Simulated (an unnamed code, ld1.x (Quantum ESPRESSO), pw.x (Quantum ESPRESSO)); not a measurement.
Equation-of-state test of one ultrasoft potential (germanium (Ge))

Ge (Z = 32), ultrasoft, made with ld1.x (Quantum ESPRESSO) 7.5 (PBE, scalar-relativistic). Core [Ar], reference 3d10 4s1 4p3. Waves: 4s (bound): rcut 1.20, rcutus 1.50 bohr; 4s channel at 0.65 Ry: rcut 1.20, rcutus 1.50 bohr; 4p (bound): rcut 1.80, rcutus 2.50 bohr; 4p channel at 1.55 Ry: rcut 1.80, rcutus 2.50 bohr; 3d (bound): rcut 1.10, rcutus 1.40 bohr; 3d channel at -1.05 Ry: rcut 1.10, rcutus 1.40 bohr; 4f channel at 0.1 Ry: rcut 1.55, rcutus 1.90 bohr; 4f channel at 1.75 Ry: rcut 1.55, rcutus 1.90 bohr. Local part: all-electron potential smoothed inside 1.10 bohr (lloc = -1). Core correction: none. Augmentation charge: PSQ, inside the norm-conserving radii.

Crystal test: diamond Ge in pw.x 7.5, no spin, 8³ k-points, Fermi–Dirac smearing 0.01 Ry, cutoffs 120/900 Ry. The lattice is a test structure that the element need not adopt, and mesh and smearing are coarse.

pw.x input:

```
&control
  calculation='scf', prefix='x', pseudo_dir='./', outdir='./tmp', tstress=.true., disk_io='none'
/
&system
  ibrav=0, nat=2, ntyp=1, ecutwfc=120, ecutrho=900, nbnd=23,
  occupations='smearing', smearing='fd', degauss=0.01
/
&electrons
  conv_thr=1e-09, mixing_beta=0.4, electron_maxstep=70
/
ATOMIC_SPECIES
Ge 1.0 Ge.UPF
CELL_PARAMETERS angstrom
  0.00000000 2.88253474 2.88253474
  2.88253474 0.00000000 2.88253474
  2.88253474 2.88253474 0.00000000
ATOMIC_POSITIONS crystal
Ge 0.0000 0.0000 0.0000
Ge 0.2500 0.2500 0.2500
K_POINTS automatic
8 8 8 0 0 0
```

```bash
pw.x < Ge.scf.in > Ge.scf.out
```

**Question.** How does the run end?

**Answer.** Failed (cdiaghg: S matrix not positive definite). The atomic test gives a lowest overlap eigenvalue of -2.19 in the f channel. The largest radius (2.50 bohr) exceeds half the bond length (2.36 bohr), so the spheres overlap, which is one possible source of error among others. Note: ghost state, extra bound levels that the all-electron valence spectrum of the same l lacks: s at -91.8 eV (f not tested). A true bound ghost makes a file unfit for plane-wave use. Its overlap operator is not positive definite. Atomic configuration tests: 1 of 7 tests not solved or not reliable. The log shows:

```
Message from routine setup:
     using ibrav=0 with symmetry is DISCOURAGED, use correct ibrav instead
     lattice parameter (alat)  =       7.7035  a.u.
     unit-cell volume          =     323.2587 (a.u.)^3
     number of electrons       =        28.00
     number of Kohn-Sham states=           23
     kinetic-energy cutoff     =     120.0000  Ry
     charge density cutoff     =     900.0000  Ry
     scf convergence threshold =      1.0E-09
     Exchange-correlation= PBE
     number of k points=    29  Fermi-Dirac smearing, width (Ry)=  0.0100
     iteration #  1     ecut=   120.00 Ry     beta= 0.40
     total energy              =    -393.81911932 Ry
     estimated scf accuracy    <       9.03838808 Ry
     iteration #  2     ecut=   120.00 Ry     beta= 0.40
     total energy              =    -396.01143381 Ry
     estimated scf accuracy    <       0.42747912 Ry
     iteration #  3     ecut=   120.00 Ry     beta= 0.40
     total energy              =    -396.02576161 Ry
     estimated scf accuracy    <       0.13311660 Ry
     iteration #  4     ecut=   120.00 Ry     beta= 0.40
     total energy              =    -396.04179766 Ry
     estimated scf accuracy    <       0.06659538 Ry
     [... 5 iterations left out ...]
     iteration # 10     ecut=   120.00 Ry     beta= 0.40
     total energy              =    -396.05133713 Ry
     estimated scf accuracy    <       0.00000059 Ry
     iteration # 11     ecut=   120.00 Ry     beta= 0.40
     total energy              =    -396.05133685 Ry
     estimated scf accuracy    <       0.00000227 Ry
     iteration # 12     ecut=   120.00 Ry     beta= 0.40
     total energy              =    -396.05133627 Ry
     estimated scf accuracy    <       0.00000116 Ry
     iteration # 13     ecut=   120.00 Ry     beta= 0.40
     Error in routine cdiaghg (60):
     S matrix not positive definite
```
